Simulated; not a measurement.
SrCaRu3: from a trial structure to a relaxed crystal

Level of theory: DFT PBE, scalar-relativistic, plane waves, PAW. Cutoff 420 eV, Γ-centred k mesh, Gaussian smearing, no spin polarisation in the final step.

The start puts SrCaRu3 on the calcite structure type (R-3c, No. 167), with Sr in place of Ca, Ca in place of C, Ru in place of O, at a guessed volume.

```yaml
crystal:
  lattice:
    - [2.97741, 1.71901, 6.88423]
    - [-2.97741, 1.71901, 6.88423]
    - [0.00000, -3.43801, 6.88423]
  atoms:
    - { symbol: Sr, position: [0.00000, 0.00000, 0.00000] }
    - { symbol: Sr, position: [0.50000, 0.50000, 0.50000] }
    - { symbol: Ca, position: [0.25000, 0.25000, 0.25000] }
    - { symbol: Ca, position: [0.75000, 0.75000, 0.75000] }
    - { symbol: Ru, position: [0.51200, 0.98800, 0.25000] }
    - { symbol: Ru, position: [0.25000, 0.51200, 0.98800] }
    - { symbol: Ru, position: [0.98800, 0.25000, 0.51200] }
    - { symbol: Ru, position: [0.48800, 0.01200, 0.75000] }
    - { symbol: Ru, position: [0.75000, 0.48800, 0.01200] }
    - { symbol: Ru, position: [0.01200, 0.75000, 0.48800] }
```

Cell and atoms relax at zero pressure; the relaxation can't lower the symmetry of the start. After a coarse first stage the cell is made exact in the group found at 0.06 Å.

Energies over the elements count from the elements' standard structures at the same level, with no empirical corrections.

Task: Which crystal results?

Result: It ends in R-3m (No. 166). Conventional cell: a = 5.346 Å, c = 17.094 Å. Around Sr lie 6 Ru at 3.24 Å; around Ca lie 6 Ru at 2.67 Å; Ru is coordinated by 2 Ca at 2.67 Å, 4 Ru at 2.67 Å and 2 Sr at 3.24 Å.

Space group R-3m:H (No. 166). a = 5.346 Å, b = 5.346 Å, c = 17.094 Å, α = 90.00°, β = 90.00°, γ = 120.00°
| atom | site | symmetry | x | y | z |
| --- | --- | --- | --- | --- | --- |
| Sr | 3a | -3m | 0.0000 | 0.0000 | 0.0000 |
| Ca | 3b | -3m | 0.6667 | 0.3333 | 0.8333 |
| Ru | 9d | .2/m | 0.1667 | 0.8333 | 0.8333 |

Task: What are its volume, energy, density and gap?

Result: The volume per atom is 28.21 Å³, the density is 5.07 g/cm³ and the energy over the elements is 0.87 eV/atom. The gap on the 12×12×12 mesh is 0 eV (a metal).

The final run used a 12×12×12 mesh on its 5-atom cell and 0.10 eV smearing. For metals, differences of a few meV/atom aren't resolved. Symmetry constrained the relaxation, so the result can be a saddle point. The steps took of the order of 13 core-minutes in all.